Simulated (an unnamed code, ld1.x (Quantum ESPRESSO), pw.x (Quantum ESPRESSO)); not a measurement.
pw.x on fcc Cm: one setting changed

Potential: norm-conserving RRKJ (Kleinman–Bylander form), ld1.x (Quantum ESPRESSO) 7.5, PBE; core [Rn], reference 5f7 6d1 7s2 7p0; waves: 7p (bound, empty): rc 3.70 bohr; 6d (bound): rc 3.75 bohr; 5f (bound): rc 1.65 bohr; 7s (bound): rc 2.80 bohr; local part: the s channel; core correction: none; rho0 0.02.

The reference run (k-mesh 12³, cutoffs 135/540 Ry, Fermi–Dirac 0.01 Ry, mixing_beta 0.4, conv_thr 1e-9, no spin) gives -10.56 GPa at 29.973 Å³/atom, where all-electron LAPW gives -11.93 GPa. This run, with its own iteration cap, changes smearing to fermi, a wrong or extreme entry chosen on purpose.

```
&control
  calculation='scf', prefix='x', pseudo_dir='./', outdir='./tmp', tstress=.true., disk_io='none'
/
&system
  ibrav=0, nat=1, ntyp=1, ecutwfc=135, ecutrho=540, nbnd=12,
  occupations='smearing', smearing='fermi', degauss=0.01
/
&electrons
  conv_thr=1e-09, mixing_beta=0.4, electron_maxstep=70
/
ATOMIC_SPECIES
Cm 1.0 Cm.UPF
CELL_PARAMETERS angstrom
  0.00000000 2.46547199 2.46547199
  2.46547199 0.00000000 2.46547199
  2.46547199 2.46547199 0.00000000
ATOMIC_POSITIONS crystal
Cm 0.0000 0.0000 0.0000
K_POINTS automatic
12 12 12 0 0 0
```

```bash
pw.x < Cm.scf.in > Cm.scf.out
```

Q: How does the run end?

A: It stops with "set_occupations: smearing fermi unknown".

```
Error in routine  set_occupations (1):
      smearing fermi unknown
```

The run took about 0.5 s on one core of a shared host (Intel(R) Xeon(R) 6975P-C, 192 threads, 378 GiB, load 60).
